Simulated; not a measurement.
A crystal relaxed with r2SCAN has space group P-3m1 (No. 164) and a = 4.549 Å, c = 7.734 Å.

```csv
atom,site,x,y,z
Xx,1a,0.0000,0.0000,0.0000
Cd,2d,0.3333,0.6667,0.6291
As,2d,0.3333,0.6667,0.2642
```

r2SCAN gives an indirect gap of 0.71 eV, from Γ to A; the least direct gap is 0.72 eV at Γ. Least and direct gap differ so little that the kind isn't settled. A second conduction valley, at Γ, lies only 3 meV higher, so their order isn't settled. With HSE06 the gap is 0.92 eV and direct, at Γ. Meshes: r2SCAN 6×6×4, HSE06 6×6×2.

Q: Which element is Xx?
A. Ba
B. Mg
C. Sr
D. Be

A: A. Xx is Ba: BaCd2As2, CaAl2Si2 type. Around Ba lie 6 As at 3.33 Å; around Cd lie 4 As at 2.75–2.82 Å; around As lie 4 Cd at 2.75–2.82 Å and 3 Ba at 3.33 Å.

The calculation is spin-unpolarised, and the structure need not be a phase that has been made.

The runs are scalar-relativistic, without spin-orbit coupling.

The meshes of the hybrids are coarse, so their gaps aren't converged to the digits shown.

Timing: 7 timed runs behind this (inputs of 5 atoms) took 2.3 to 86 s of wall time each (median 17 s), on 4 threads of Intel Xeon Platinum 8375C (Ice Lake). Of these: r2SCAN single point, 4.8 s; HSE06 single point, 83 s. This isn't a like-for-like benchmark. The hosts were shared with other jobs. The program was a development build.
